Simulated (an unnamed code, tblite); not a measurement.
## A script for ZnSe (GFN2-xTB)

These are simulated results from tblite 0.8.0, not measurements. The cell was built from a prototype and was relaxed with r2SCAN in plane waves (unnamed code). It may be hypothetical. It is a single sheet, repeated along a and b, with vacuum along c. All runs are without spin polarisation.

The sheet's in-plane cell has a = 4.054 Å, b = 4.054 Å (γ = 120.0°), and its outermost atoms lie 0.00 Å apart along the normal. Zn has 3 Se at 2.34 Å; Se has 3 Zn at 2.34 Å.

tblite solves periodic systems at the zone centre alone, so the script builds a cluster of 3×3×1 conventional cells (18 atoms), which folds in a coarse mesh of k points.

The script, run.py:

```python
import json
from ase import Atoms
from ase.build import make_supercell
from ase.units import Bohr, GPa, Hartree
from tblite.interface import Calculator

atoms = Atoms(['Zn', 'Se'],
              cell=[[4.05427727, 0.0, 0.0], [-2.02713863, 3.51110711, 0.0], [0.0, 0.0, 24.6]],
              scaled_positions=[[0.333333333, 0.666666667, 0.333277495], [0.666666667, 0.333333333, 0.333389172]],
              pbc=True)
cluster = make_supercell(atoms, [[3, 0, 0], [0, 3, 0], [0, 0, 1]])
calc = Calculator('GFN2-xTB', cluster.numbers, cluster.positions / Bohr, lattice=cluster.cell[:] / Bohr, periodic=cluster.pbc)
calc.set('temperature', 0.02 / Hartree)
calc.set('max-iter', 150)
res = calc.singlepoint()
levels = res.get('orbital-energies') * Hartree
nv = round(res.get('orbital-occupations').sum() / 2)
cells = len(cluster) // len(atoms)
out = {'energy_per_cell': res.get('energy') * Hartree / cells, 'homo': levels[nv - 1], 'lumo': levels[nv],
       'stress': (-res.get('virial') * Hartree / cluster.get_volume() / GPa).tolist(), 'charges': res.get('charges')[:len(atoms)].tolist(), 'electrons': 2 * nv / cells}
json.dump(out, open('results.json', 'w'))
for key, value in out.items():
    print(key, value)
```

Command: `python run.py`.

What it printed:

```
------------------------------------------------------------
  cycle        total energy    energy error   density error
------------------------------------------------------------
      1     -30.61475419779  -3.0668418E+01   4.8626865E-01
      2     -34.23058911557  -3.6158349E+00   5.5393184E-01
      3     -34.28640302396  -5.5813908E-02   4.0744742E-01
      4     -34.23119535401   5.5207670E-02   1.3232159E-01
      5     -34.22645437407   4.7409799E-03   1.3664382E-01
      6     -34.28097500246  -5.4520628E-02   7.7046608E-02
      7     -34.30321180405  -2.2236802E-02   1.5415900E-02
      8     -34.30399395006  -7.8214601E-04   3.2362679E-03
      9     -34.30401616253  -2.2212471E-05   1.5106093E-03
     10     -34.30402187849  -5.7159567E-06   1.1601974E-04
     11     -34.30402187348   5.0089497E-09   1.3772507E-04
     12     -34.30402190880  -3.5320262E-08   7.7987063E-05
     13     -34.30402192102  -1.2216894E-08   9.1082979E-06
------------------------------------------------------------

energy_per_cell -103.71777585346386
homo -11.328251780353787
lumo -7.984477771620538
stress [[0.6482072056904921, -5.254032810087115e-07, 1.6451725583374064e-11], [-5.254032810488906e-07, 0.6482066008115821, -5.388351940099038e-12], [1.645172561025854e-11, -5.388351900021237e-12, 0.006893075827037594]]
charges [0.2635877034247207, -0.2635896099356944]
electrons 8.0
```

The cycle table is in hartree for the whole cluster, and the lines after it are in eV (the energy for one cell). The printed stress is in GPa and positive in compression, and the pressure is its mean diagonal, here averaged over the vacuum too.

GFN2-xTB gives a gap of 3.34 eV. On the same cell, plane-wave PBE (unnamed code, 12×12×1 k points and the special points) gives a gap of 1.87 eV and r2SCAN a gap of 2.46 eV; on shared hosts these took about 14 and 39 core-seconds on the 2-atom cell. Semilocal gaps usually lie below measured ones. xTB was fitted to molecules, so gaps, charges and pressures of solids can be far off, and the gap also depends on the size of the cluster.

xTB was fitted mostly to molecules, and a small cluster samples few k points, so gaps, pressures and kinks along a curve can be far from a solid's.

Spin-orbit coupling is left out.
